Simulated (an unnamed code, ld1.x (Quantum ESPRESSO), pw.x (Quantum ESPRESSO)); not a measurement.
**Equation-of-state test of one PAW potential (carbon (C))**

- Element: carbon
- Generator: ld1.x (Quantum ESPRESSO) 7.5
- Type: PAW
- Functional: LDA (PW92)
- Relativity: scalar-relativistic
- Frozen core: [He]
- Valence charge: 4
- Reference configuration: 2s2 2p2
- Partial waves: 2s (bound): rcut 1.15, rcutus 1.35 bohr; 2s channel at 0.75 Ry: rcut 1.15, rcutus 1.35 bohr; 2p (bound): rcut 1.70, rcutus 2.20 bohr; 2p channel at 1.05 Ry: rcut 1.70, rcutus 2.20 bohr; 3d channel at 0.05 Ry: rcut 1.50, rcutus 1.70 bohr; 3d channel at 0.85 Ry: rcut 1.50, rcutus 1.70 bohr
- Local potential: all-electron potential smoothed inside 1.95 bohr (lloc = -2)
- Core correction: none
- Augmentation charge: BESSEL, radius 0.90 bohr

Crystal test: fcc C in pw.x 7.5, no spin, 18³ k-points, Fermi–Dirac smearing 0.01 Ry, cutoffs 40/320 Ry. The reference is all-electron LAPW (unnamed code) with the same functional, mesh and smearing; V0 and B0 come from Birch–Murnaghan fits to the pressures at five volumes. Errors are pseudo minus all-electron; Δ is the rms difference of the E(V) curves that follow from these fits, minima aligned, over ±6 % about the mean V0. Mesh and smearing are coarse, so the numbers serve the comparison and aren't converged zero-temperature values; the lattice is a test structure that the element need not adopt.

All-electron: a0 = 3.017 Å (V0 = 6.86 Å³/atom), B0 = 179.7 GPa.

Problem. How far does the potential miss the all-electron equation of state?

Solution. mean pressure error (GPa): +1.24; a0 (Å): 3.024; a0 error (%): +0.25; B0 error (%): +0.6; Δ (meV/atom): 2.0. The largest radius (2.20 bohr) exceeds half the bond length (2.03 bohr), so the spheres overlap, which is one possible source of error among others. Atomic configuration tests: test run stopped at test 2 of 9 (negative rho).

```
V (Å³/atom)  P all-electron (GPa)  P pseudo (GPa)
      6.669                  5.47            7.01
      6.845                  0.53            1.90
      7.020                 -3.87           -2.64
      7.196                 -7.78           -6.67
      7.371                -11.27          -10.29
```

Problem. At the middle volume, how do free energy and pressure move when the wave cutoff is lowered (ecutrho held at 320 Ry)?

Solution.

| cutoff (Ry) | shift of F (meV/atom) | shift of P (GPa) |
| --- | --- | --- |
| 18 | +149.7 | +0.08 |
| 24 | +21.1 | -1.71 |
| 32 | +3.3 | +0.14 |

The run at the middle volume (195 k-points, 7 iterations) took about 5.8 s on one core of a shared host (Intel(R) Xeon(R) Platinum 8488C, 96 threads, 744 GiB, load 43).
